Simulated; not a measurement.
# Relaxing arsenic (omega (AlB2-type))

The calculation used an electronic-structure code, DFT, RPBE, plane waves (420 eV) with PAW, scalar-relativistic. The PAW files were generated under PBE, with cores re-solved for the functional.

k-point mesh 8×8×11, Fermi-Dirac smearing 0.1 eV, no spin polarisation. Cell and atoms relax.

Starting structure:

```
As
1.0
     4.69391    0.00000    0.00000
    -2.34695    4.06504    0.00000
     0.00000    0.00000    2.87736
As
3
Direct
  0.00000 0.00000 0.00000
  0.33333 0.66667 0.50000
  0.66667 0.33333 0.50000
```

Task: The pressure at the start is 6.5 GPa. By how much does the volume change?

Result: From 18.30 to 19.60 Å³ per atom, 7.1 %. The final cell has a = 4.883 Å, c = 2.848 Å (c/a = 0.583).

Task: How much energy does the relaxation gain?

Result: 39.0 meV per atom.

Time and hardware: the RPBE relaxation behind this (3 atoms in its input) needed 9.5 s on 2 threads (processor not recorded). The program was a development build.
